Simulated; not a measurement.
Molecular dynamics on a 1×1×1 supercell (4 atoms) of LiTlS2 (ordering on zincblende), relaxed with r2SCAN. Forces come from PBEsol in a plane-wave code: a Langevin thermostat at fixed volume, 300 K, steps of 1 fs. Computed, non-magnetic; the trajectory is short and the cell small, so nothing here is a converged average. The structure comes from a prototype and may be hypothetical.

```yaml
crystal:
  lattice:
    - [2.0307680669, 1.1724644901, 6.686548527]
    - [-2.0307680669, 1.1724644901, 6.686548527]
    - [0.0, -2.3449289802, 6.686548527]
  atoms:
    - { symbol: Li, position: [1.0094139864, 0.0094139864, 0.0094139864] }
    - { symbol: Tl, position: [0.4893731907, 0.4893731907, 0.4893731907] }
    - { symbol: S, position: [0.3690577386, 0.3690577386, 0.3690577386] }
    - { symbol: S, position: [0.8821550844, 0.8821550844, 0.8821550844] }
kpoints:
  mp_grid: { grid: [4, 4, 4] }
hamiltonian:
  xc: pbesol
scf:
  occupations: { method: fermi_dirac, width: 0.026 }
md:
  ensemble: nvt_langevin
  temperature: 300
  timestep: 1.0
  n_steps: 30
  initial_velocities: maxwell_boltzmann
  seed: 5818
```

Command: `dft run input.yaml --threads 4 --pin off --max-ram 3686MiB --backend cpu --events-out ev --progress --plain --runs-dir out`.

Problem. What wall time did it need on 4 threads of AMD EPYC (Zen 3), on a shared host, and how much host memory at the peak?

Solution. About 94 s, with a peak of 0.44 GiB.

```tsv
step	t (fs)	T (K)	free energy F from step 0 (meV/atom)	kinetic energy (meV/atom)	largest force (eV/Å)
0	0	225	0.0	29.1	0.05
1	1	221	0.1	28.6	0.05
2	2	215	0.3	27.8	0.08
3	3	227	0.7	29.3	0.11
4	4	253	1.2	32.7	0.15
5	5	242	1.9	31.3	0.20
6	6	252	2.8	32.5	0.24
7	7	274	4.0	35.5	0.28
8	8	298	5.3	38.6	0.33
9	9	279	6.8	36.0	0.37
10	10	242	8.4	31.3	0.42
11	11	228	10.2	29.4	0.47
12	12	201	12.0	25.9	0.51
13	13	180	13.6	23.2	0.54
14	14	199	15.2	25.7	0.57
15	15	196	16.8	25.4	0.60
16	16	179	18.5	23.1	0.63
17	17	155	20.0	20.0	0.65
18	18	173	21.3	22.3	0.67
19	19	145	22.4	18.7	0.68
20	20	140	23.1	18.1	0.69
21	21	124	23.7	16.0	0.69
22	22	134	24.2	17.3	0.69
23	23	138	24.6	17.8	0.69
24	24	169	24.8	21.8	0.69
25	25	183	24.6	23.7	0.71
26	26	168	24.2	21.7	0.73
27	27	181	23.8	23.4	0.75
28	28	221	23.3	28.6	0.77
29	29	223	22.8	28.8	0.80
30	30	248	22.2	32.0	0.81
```

The temperature starts at 225 K, is lowest at step 21 (124 K, 21 fs) and ends at 248 K. The atoms start on their lattice sites with kinetic energy alone, so much of it first passes into potential energy. The first value is 3/4 of the setting, since velocities are drawn without the motion of the centre of mass and T is counted over all atoms. By the last step the atoms have moved 0.10 Å in the root mean square, the drift of the whole cell taken out, 0.15 Å at most.

Positions (Å) and forces (eV/Å) at step 30:
```
Li   1.904   1.087   6.713     0.478   0.168   0.217
Tl  -0.021  -0.011   9.802     0.284   0.248  -0.722
S    0.046  -0.069   7.345    -0.461  -0.107   0.273
S    0.041   0.053  17.612    -0.300  -0.308   0.232
```
